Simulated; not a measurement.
An input:

```yaml
crystal:
  lattice:
    - [2.9781776453, 0.0, 0.0]
    - [-1.4890888226, 2.5791774978, 0.0]
    - [0.0, 0.0, 4.8176246266]
  atoms:
    - { symbol: Ag, position: [0.3333333333, 0.6666666667, 0.25] }
    - { symbol: Ag, position: [0.6666666667, 0.3333333333, 0.75] }
hamiltonian:
  xc: revpbe
  pseudopotentials:
    kind: paw
    paw:
      Ag: "pseudopotentials/Ag.paw"
basis:
  ecutwfc: 420
  fft_grid_basis: typed
kpoints:
  mp_grid: { grid: [20, 20, 11], shift: [0, 0, 0] }
magnetization:
  spin_polarized: false
scf:
  occupations: { method: fermi_dirac, width: 0.1 }
```

Output

```
Engine: dft, aarch64-unknown-linux-gnu
Pseudopotentials: kind: paw
Pseudopotential: Ag, paw, valence charge 19, recommended cutoff 420 eV (normal) 
Functional definition: revPBE
  parameter kappa = 1.245
  parameter beta = 0.06672455060314922
  exchange = pbe_x(kappa = kappa, mu = beta*pi^2/3)
  correlation = pbe_c(beta = beta)
Crystal: 2 atoms, lattice volume = 37.005 Å³
Basis set: ecut = 420 eV, 701 PW (Γ)
Bands: 23, of which v1, the nominal top of the filled ones, is band 19 counted from 1 (18 counted from 0)
Symmetry: 24 space group operations
Space group: P63/mmc (ITA 194), of the structure as read, at distance tolerance 3.3e-5 Å
k-points: 264 of 4400
Non-local potential: Ag, projectors of the file, l = 0: 3, l = 1: 2, l = 2: 2, l = 3: 1
PAW form: soft (Blöchl's): semilocal exchange-correlation on the pseudo side does not see the compensation charge
PAW frozen core: Ag, regenerated for the run's functional, and the local potential with it (the file was generated under x = pbe(κ = 0.804, μ = 0.2195149727645171), c = pbe(β = 0.06672455060314922))
PAW one-centre angular grid: Ag, 590 points (default); XC on 64 Gauss nodes
Initial density: superposition of atomic densities (neutral atoms: chi_scale 0, normalization atom), corrected by the library's trained network
Initial wavefunctions: pseudopotential atomic-orbital guess
Functional: x = revpbe(κ = 1.245, μ = 0.2195149727645171), c = pbe(β = 0.06672455060314922)
SCF iter   1: F=—  HF=-15192.480371 eV  |F-HF|=—  |Δ(HF+E_count)|=         —  Δρ=3.97e-3  dr2=5.21e-3  ethr=1.77e-3  ⟨swp⟩=4.5  Hψ=22360  notcnv=0
SCF iter   2: F=—  HF=-15192.479914 eV  |F-HF|=—  |Δ(HF+E_count)|=   4.57e-4  Δρ=1.35e-3  dr2=4.68e-4  ethr=1.37e-5  ⟨swp⟩=2.7  Hψ=11320  notcnv=0
SCF iter   3: F=—  HF=-15192.479961 eV  |F-HF|=—  |Δ(HF+E_count)|=   4.68e-5  Δρ=5.58e-4  dr2=5.16e-5  ethr=1.23e-6  ⟨swp⟩=2.2  Hψ=8050  notcnv=0
SCF iter   4: F=—  HF=-15192.479989 eV  |F-HF|=—  |Δ(HF+E_count)|=   2.81e-5  Δρ=7.20e-5  dr2=1.02e-6  ethr=1.36e-7  ⟨swp⟩=2.2  Hψ=9838  notcnv=0
SCF iter   5: F=—  HF=-15192.479990 eV  |F-HF|=—  |Δ(HF+E_count)|=   6.42e-7  Δρ=1.78e-5  dr2=1.03e-7  ethr=2.68e-9  ⟨swp⟩=2.1  Hψ=9248  notcnv=0
SCF iter   6: F=-15192.479990 eV  HF=-15192.479990 eV  |F-HF|=8.44e-10  |Δ(HF+E_count)|=   6.41e-9  Δρ=3.24e-6  dr2=4.66e-9  ethr=2.63e-10  ⟨swp⟩=2.0  Hψ=12094  notcnv=0
SCF 1 converged in 6 iterations: F = -15192.479990 eV  dr2 = 4.66e-9
SCF converged after 6 iterations
Free energy (F): -15192.479990 eV
Harris-Foulkes:  -15192.479990 eV  (|F-HF|=8.44e-10)
Internal energy: -15192.463033 eV  (E = F + TS)
E sigma→0 (E₀):  -15192.471512 eV
Entropy (-TS):   -0.016957 eV (-8.478 meV/atom)
Fermi energy:    15.730496 eV
--- Per-component energies (eV) ---
  E_band       = -523.601284
  E_kinetic    = 1053.428652
  E_local      = -4642.647288  (includes V_loc(G=0)·N_el)
  E_nonlocal   = 159.093658
  E_hartree    = 2099.110313
  E_xc         = -369.326942
  E_vxc        = -468.570448  (∫ρ·V_xc dr)
  E_paw        = -7815.699429  (= ΣΔE_a)
  E_vpaw       = -823.130101  (= ΣTr[D̂ρ^β])
  E_aug_tail   = 0.000653  (compensation charges beyond the density's cutoff)
  E_ewald      = -5676.263731
  E_core_change = -0.158919  (= ΣΔE_core)
  E_smearing   = -0.016957  (= −TS)
  E_closure    = -0.000000  (closes the sum)
  Σ components = -15192.479990   (vs F -15192.479990, Δ=0.00e0)
```

The run behind this (2 atoms in its input) needed 3.3 s on 2 threads (processor not recorded). The program was a development build.
